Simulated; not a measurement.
## A sheet of SnO2 under strain

A free-standing layer, 3 atoms in a cell of 3.090 × 3.090 Å at 120° (1H type), 2.46 Å between its outer nuclei, built from a prototype, its stability not tested in these runs. The program: PBE+D3(BJ), PAW, 420 eV, 12×12×1 mesh. It is strained by x per cent equally along both axes, atoms relaxed; y is the tensile stress along x per length. The small cell can't ripple, as a free sheet would under compression.

| x (%) | y (N/m) |
| --- | --- |
| -4.0 | -9.95 |
| -2.0 | ? |
| 0.0 | 0.00 |
| 2.0 | 3.75 |
| 4.0 | 6.82 |
| 7.0 | 10.17 |

Task: Fit y = c1 x + c2 x² to the other rows, give the stiffness, and predict the missing row.

Result: Least squares on the rows shown. y = 2.102 x − 0.09374 x². The stiffness C11 + C12 is 100 c1 = 210 N/m, and the parabola would peak at x = 11 %, far outside the rows, so that is no strength. At x = -2.0 the fit asked for gives -4.58 N/m. The run gave -4.53 N/m, so the fit is 0.05 N/m too low, within the rms miss on the fitted rows (0.07 N/m).

Where the gap has closed, the smearing of 0.02 eV or less is narrow for a metal on this mesh.

Wall times with 3 atoms in the input, where recorded: PBE+D3(BJ) cell relaxation, 10 s; PBE+D3(BJ) relaxation (5 runs), 15 to 19 s each. They ran on one thread of AMD EPYC 9R45 (Zen 5). Each time covers all that its run computed. The hosts were shared with other jobs. The program was a development build.
